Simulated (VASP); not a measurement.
Runs of VASP 6.6.1 on BPt. Symmetry: I4/mmm, No. 139, tetragonal system. Conventional cell: a = 3.223 Å, b = 3.223 Å, c = 4.503 Å, α = 90.00°, β = 90.00°, γ = 90.00°. Around B (site symmetry 4/mmm) lie 6 Pt at 2.25 to 2.28 Å. Around Pt (site symmetry 4/mmm) lie 6 B at 2.25 to 2.28 Å. The cell was built by a generator and needn't be a form met in nature.

```tsv
task	level	potentials or basis	cell	k mesh	cutoff (eV)	smearing	grid for exact exchange (PRECFOCK)	exchange at q = 0	mesh quality	gap on the mesh (eV)	pressure (GPa)	relaxed volume (Å³/atom)
relaxation of cell and atoms	r2SCANh	VASP PAW PBE potentials, release 64 (B, Pt)	relaxed	6 × 6 × 6	600	gaussian 0.05 eV	Fast	truncated	coarse	none	0.1	11.37
relaxation of cell and atoms	r2SCAN	VASP PAW PBE potentials, release 64 (B, Pt)	relaxed	12 × 12 × 12	600	gaussian 0.05 eV	-	-	not flagged	none	0.0	11.55
relaxation of cell and atoms	PBE	VASP PAW PBE potentials, release 64 (B, Pt)	relaxed	12 × 12 × 12	600	gaussian 0.05 eV	-	-	not flagged	none	0.0	11.65
relaxation of the atoms	LDA	VASP PAW LDA potentials, release 64 (B, Pt)	atoms relaxed	12 × 12 × 12	520	gaussian 0.05 eV	-	-	not flagged	none	-11.6	-
single point	PBE	VASP PAW PBE potentials, release 64 (B, Pt)	as given	12 × 12 × 12	520	fermi-dirac 0.05 eV	-	-	not flagged	none	(a)	-
```

Alike in all rows: no spin polarisation.

Problem. Fill in the values left out.

Solution. (a) -0.9.

Caveats: some runs use coarse meshes; the PAW data sets were made with another functional, which shifts forces and pressure a little (some runs).

A k mesh can miss the band edges, and the runs leave out spin-orbit coupling on Pt.

A gap of «none» marks a metal or a gap under the smearing width.

Not every run made on this cell is shown here.

Wall time of the runs with 2 atoms in the input: LDA relaxation, 28 s; PBE single point, 43 s; PBE cell relaxation, 2.5 min; r2SCAN cell relaxation, 15 min; r2SCANh cell relaxation, 81 min. They ran on one MPI rank of Intel Xeon Platinum 8375C (Ice Lake) or Intel Xeon Platinum 8488C (Sapphire Rapids). Launch command: `mpirun -np 1 vasp_std > vasp.out`. Each time covers all that its run computed. The hosts were shared, so the times are rough.
